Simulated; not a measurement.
Level of theory: DFT PBE, scalar-relativistic, plane waves, PAW. Cutoff 420 eV, Γ-centred meshes of about 0.25 Å⁻¹ or finer for metals and 0.3 Å⁻¹ for insulators (2π included), Gaussian smearing. No spin polarisation.

Structures of Hf2Cl5, relaxed with PBE:

A. Space group P2/m (No. 10), monoclinic, a = 5.291 Å, b = 4.979 Å, c = 7.531 Å, β = 101.7°. Hf has 6 Cl at 2.50–2.72 Å and 1 Hf at 2.93 Å; around Cl on a site of symmetry m lie 2 Hf at 2.50 Å; Cl on a second site of symmetry m has 3 Hf at 2.55–2.72 Å; Cl on a site of symmetry 2/m is surrounded by 2 Hf at 2.56 Å.

B. Space group Cmmm (No. 65), orthorhombic, a = 5.027 Å, b = 14.548 Å, c = 4.979 Å. Around Hf lie 6 Cl at 2.49–2.58 Å and 2 Hf at 3.28 Å; around Cl on a site of symmetry m2m lie 2 Hf at 2.49 Å; Cl on a site of symmetry mmm has 2 Hf at 2.58 Å; Cl on a second site of symmetry m2m is surrounded by 3 Hf at 2.56–2.57 Å.

With PBE the energies per atom relative to A are: B +8 meV.

Question: Does r2SCAN, as single points on these cells at 500 eV, keep the order?

Answer: The order stays A < B.

```
cell  group  coarse PBE screen (meV/atom, to 10)  PBE, fine mesh (meV/atom)  r2SCAN at the PBE cell (meV/atom)  r2SCAN pressure (GPa)  gap PBE (eV)  gap r2SCAN (eV)
   A   P2/m                                    0                          0                                  0                   -0.9          0.00             0.00
   B   Cmmm                                    0                          8                                 23                   -1.2          0.00             0.00
```

Energies count from A, gaps are read on the mesh, and pressure is positive in compression.

For metals, differences of a few meV/atom aren't resolved. These runs have no spin–orbit coupling, which can matter for Hf. In P2/m, Cmmm an odd number of electrons in the primitive cell allows no gap without spin; a larger cell or a magnetic state could open one. With atoms moved at random, A came back. B had no clear such test and can be a saddle point.

Wall times with 7 atoms in the input, where recorded: r2SCAN single point (2 runs), 62 to 87 s each; PBE cell relaxation (2 runs), 3.7 to 5.2 min each. They ran on one thread of Arm Neoverse V2. Launch command: `dft run input.yaml --threads 1 --pin off --max-ram 2560MiB --backend cpu --events-out ev --progress --plain --runs-dir out`. This isn't a like-for-like benchmark. The hosts were shared, and the program was a development build.
